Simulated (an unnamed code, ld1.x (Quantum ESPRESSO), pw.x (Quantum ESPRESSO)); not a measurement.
# Equation-of-state test of one TM potential (Pt (Z = 78))

* Element: platinum
* Generator: ld1.x (Quantum ESPRESSO) 7.5
* Type: norm-conserving Troullier–Martins (Kleinman–Bylander form)
* Functional: PBE
* Relativity: scalar-relativistic
* Frozen core: [Xe] 4f14
* Valence charge: 10
* Reference configuration: 5d9 6s0.5 6p0 (charge +0.5)
* Partial waves: 6s (bound): rc 2.55 bohr; 5d (bound): rc 1.85 bohr; 6p (bound, empty): rc 3.25 bohr
* Local potential: the p channel
* Core correction: Bessel-smoothed model core inside 1.30 bohr

Atomic tests: cutoffs needed: 40 Ry and 50 Ry (the cutoffs (Ry, on a coarse ladder) from which the occupation-weighted sum of valence levels, in a spherical-Bessel basis at the reference potential, stays within 10 and 1 mRy of its value at 400 Ry); ghost test: no extra level below or beside the all-electron valence levels (s, d, p, f tested) (spherical-Bessel basis up to 400 Ry, 20 bohr box); configuration tests: 1 of 7 tests not solved or not reliable.

Crystal test: diamond Pt in pw.x 7.5, no spin, 8³ k-points, Fermi–Dirac smearing 0.01 Ry, cutoffs 60/240 Ry. The reference is all-electron LAPW (unnamed code) with the same functional, mesh and smearing; V0 and B0 come from Birch–Murnaghan fits to the pressures at five volumes. Errors are pseudo minus all-electron; Δ is the rms difference of the E(V) curves that follow from these fits, minima aligned, over ±6 % about the mean V0. Mesh and smearing are coarse, so the numbers serve the comparison and aren't converged zero-temperature values; the lattice is a test structure that the element need not adopt.

All-electron: a0 = 5.784 Å (V0 = 24.18 Å³/atom), B0 = 111.9 GPa.

Question: How far does the potential miss the all-electron equation of state?

Answer: mean pressure error (GPa): +15.17. The pressure does not cross zero within the volumes sampled, so no fit is given. The largest radius (3.25 bohr) exceeds half the bond length (2.37 bohr), so the spheres overlap, which is one possible source of error among others. This is a poor potential for the solid. Atomic configuration tests: 1 of 7 tests not solved or not reliable.

```tsv
V (Å³/atom)	P all-electron (GPa)	P pseudo (GPa)
22.974	6.61	25.15
23.578	3.04	19.67
24.183	-0.00	14.97
24.788	-2.58	10.93
25.392	-4.77	7.45
```

Question: At the middle volume, how do free energy and pressure move when the wave cutoff is lowered (ecutrho kept at four times it)?

Answer:

```json
{"cutoff (Ry)": "27", "shift of F (meV/atom)": "+4530.2", "shift of P (GPa)": "-126.26"}
{"cutoff (Ry)": "36", "shift of F (meV/atom)": "+429.9", "shift of P (GPa)": "-20.11"}
{"cutoff (Ry)": "48", "shift of F (meV/atom)": "+4.7", "shift of P (GPa)": "-0.35"}
```

The 8 pw.x runs together took about 1.7 min on one core of a shared server CPU.
